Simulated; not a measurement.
Method: DFT PBE, scalar-relativistic, plane waves, PAW, and for the lanthanide a 4f-in-core norm-conserving potential. All cells share a 660 eV cutoff and Γ-centred k meshes spaced at most about 0.3 Å⁻¹ (about 0.25 or finer for metals, 2π included). No spin polarisation.

The zero of energy is the elements' standard structures at the same level (F₂ as a molecule); no fitted shifts are applied.

All energies are static (0 K, no zero-point motion). Larger cells and other orderings weren't all tried, so the list isn't exhaustive.

A search for Na₄PrF gave 6 distinct relaxed structures. Coordination counts Na or Pr atoms around F (for each partner element, those within 1.25 times its shortest distance or 1.15 times the sum of covalent radii, where it is the nearest in units of that sum or under 1.3). Cells relaxed within their symmetry can be saddle points.

Task: Which structure of Na₄PrF came out lowest?

Result: The one with space group R-3m (No. 166), reached from: Li4NCl type (R-3m). It has a = 3.519 Å, c = 47.737 Å, 28.4 Å³/atom, no gap on the mesh. Na on its first site is surrounded by 6 Na at 3.52 Å, 3 Pr at 3.82 Å and 3 Na at 3.95 Å; Na on its second site is surrounded by 3 F at 2.43 Å, 9 Na at 3.35–3.52 Å and 3 Na at 3.95 Å; Pr is surrounded by 6 Pr at 3.52 Å and 6 Na at 3.82 Å; F is surrounded by 6 Na at 2.43 Å. Its energy over the elements is −0.79 eV/atom. Whether it is stable depends on the other phases of the system, which aren't compared here. An observed structure of this formula, if there is one, may be missing.

```
Na Pr F
1.0
     1.75930    1.01573   15.91220
    -1.75930    1.01573   15.91220
     0.00000   -2.03147   15.91220
Na Pr F
4 1 1
Direct
  0.90110 0.90110 0.90110
  0.09890 0.09890 0.09890
  0.63877 0.63877 0.63877
  0.36123 0.36123 0.36123
  0.50000 0.50000 0.50000
  0.00000 0.00000 0.00000
```

Task: How much higher is the P-6m2 structure with 29.3 Å³/atom and coordination F 6 (reached from: EuCu4Pd type (P-6m2))?

Result: 188 meV/atom. It has no gap on its mesh.

Task: How much higher is the Immm structure with 30.3 Å³/atom and coordination F 4 (reached from: random cell)?

Result: 163 meV/atom. It has no gap on its mesh.

Some structure types and database cells were kept out of the candidates from the start, so a known form may be missing.

The lanthanide is trivalent by construction, without f bands, f moments or other valences. The reference runs of the other elements, and any phases without the lanthanide, used 420 eV, which shifts energies against them by under 10 meV/atom. The lanthanide's reference is the lowest of its hcp, dhcp and fcc cells.
